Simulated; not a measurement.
# Is this MgZn5S6 structure a true minimum?

The structure comes from a generated guess, relaxed at this level; another structure or a mixture of phases may lie lower.

All numbers below come from an electronic-structure code, DFT PBE, scalar-relativistic, plane waves, PAW. Settings: cutoff 420 eV, Γ-centred mesh 12×12×2 on the computed 12-atom cell, Gaussian smearing of 0.02 eV; no spin polarisation.

The cell below (12 atoms, space group P3m1 (No. 156)) is relaxed within its symmetry.

```
CELL_PARAMETERS angstrom
3.87673 0.00000 0.00000
-1.93836 3.35734 0.00000
0.00000 0.00000 19.03209
ATOMIC_POSITIONS crystal
Mg 0.33333 0.66667 0.16655
Zn 0.00000 0.00000 0.99591
Zn 0.00000 0.00000 0.50213
Zn 0.66667 0.33333 0.66682
Zn 0.66667 0.33333 0.33767
Zn 0.33333 0.66667 0.83122
S 0.00000 0.00000 0.11966
S 0.00000 0.00000 0.62629
S 0.33333 0.66667 0.29644
S 0.66667 0.33333 0.79073
S 0.66667 0.33333 0.46143
S 0.33333 0.66667 0.95514
```

For the test it was strained at random (σ = 1.5 % a component), the atoms were moved at random (σ = 0.10 Å), and all was relaxed again on a coarse 6×6×1 mesh (in the run’s order of axes) with 0.10 eV smearing, with no symmetry imposed.

Question: Is the structure stable against such a distortion?

Answer: It returns, within 1 meV/atom of the unmoved cell on that mesh and with the same symmetry when read at 0.1 Å (Cm at 0.01 Å, so small strains and shifts remain). No instability shows in this cell; modes of other wave vectors, which need another repeat, aren't tested.

Wall time of the runs with 12 atoms in the input, where recorded: PBE single point, 3.2 s; PBE cell relaxation (2 runs), 47 to 56 s each. They ran on 4 threads of Intel Xeon Platinum 8259CL (Skylake/Cascade Lake). Launch command: `dft run input.yaml --threads 4 --pin off --max-ram 8192MiB --backend cpu --events-out ev --progress --plain --runs-dir out`. Each time covers all that its run computed. The hosts were shared with other jobs. The program was a development build.
